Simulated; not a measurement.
**Forms of W₃C₂: one energy to predict**

All numbers below come from DFT PBE, scalar-relativistic, plane waves, PAW. Settings: cutoff 420 eV, Γ-centred meshes spaced at most about 0.3 Å⁻¹, and about 0.25 Å⁻¹ or finer for metals (2π included), Gaussian smearing. No spin polarisation.

These are static total energies at zero pressure. Rows are sorted by volume; energies count from the lowest form computed. Coordination counts C atoms around W (those within 1.25 times the shortest such distance or 1.15 times the sum of covalent radii, 1.27 where that leaves under three; a slash parts the counts of unlike sites). The table shows 6 of 9 forms computed.

```
row                         form    source  atoms  coordination  V (Å³/atom)  gap on mesh (eV)  ΔE (meV/atom)
  1                     P6_3/mmc  invented     10         W 3/6         11.6                 0              ?
  2                         Immm  invented      5           W 4         11.7                 0              8
  3                        P-3m1  invented      5         W 3/6         11.7                 0             65
  4  anti-tetradymite type, R-3m  invented      5         W 3/6         11.8                 0             90
  5     anti-corundum type, R-3c  invented     10           W 4         11.8                 0              0
  6                          P-1  invented     10       W 1/3/6         13.7                 0            824
```

The cell of row 1:

```yaml
crystal:
  lattice:
    - [2.93911, 0.00000, 0.00000]
    - [-1.46956, 2.54535, 0.00000]
    - [0.00000, 0.00000, 15.56112]
  atoms:
    - { symbol: W, position: [0.33333, 0.66667, 0.57639] }
    - { symbol: W, position: [0.66667, 0.33333, 0.07639] }
    - { symbol: W, position: [0.66667, 0.33333, 0.42361] }
    - { symbol: W, position: [0.33333, 0.66667, 0.92361] }
    - { symbol: W, position: [0.00000, 0.00000, 0.25000] }
    - { symbol: W, position: [0.00000, 0.00000, 0.75000] }
    - { symbol: C, position: [0.33333, 0.66667, 0.33867] }
    - { symbol: C, position: [0.66667, 0.33333, 0.83867] }
    - { symbol: C, position: [0.66667, 0.33333, 0.66133] }
    - { symbol: C, position: [0.33333, 0.66667, 0.16133] }
```

Question: Estimate the missing energy, and say where the row ranks.

Answer: 8 meV/atom, which puts it level, within the accuracy, with row 2 and below row 3. Counting C atoms around W, row 1 has W 3/6 and the lowest form (row 5) has W 4. Shaken at random and relaxed again, this cell came back.

An observed structure of this formula, if there is one, may be missing.

The k mesh leaves some 4 meV/atom of noise in the energy of each metallic cell. These runs have no spin–orbit coupling, which can matter for W. Even the lowest of the cells shown lies +0.08 eV/atom against the elements. Cells without such a test can be saddle points. Some structure types and database cells were kept out of the candidates from the start, so a known form may be missing.

Carbon coordination numbers alone don't set the energy here: rows 1, 3 and 4 share W 3/6 yet run from 8 to 90 meV/atom. What the count hides is the shape of the site. In row 1 the carbon layers on either side of the six-coordinate W are eclipsed, giving a trigonal prism as in hexagonal WC, whereas the anti-tetradymite type puts that W in an octahedron. With the d-electron count of a group 6 metal, the prism keeps W–C antibonding states emptier than the octahedron does, which is why WC avoids the rock-salt structure. This probably accounts for much of row 1's advantage over row 4, though the stacking of the metal layers differs too.

The three-coordinate W atoms face each other across carbon-free gaps at metallic contact distances, so the slabs are held together by W–W bonding, not by van der Waals forces. The static energies leave out the configurational entropy of disordered carbon vacancies, which matters in tungsten subcarbides at high temperature.
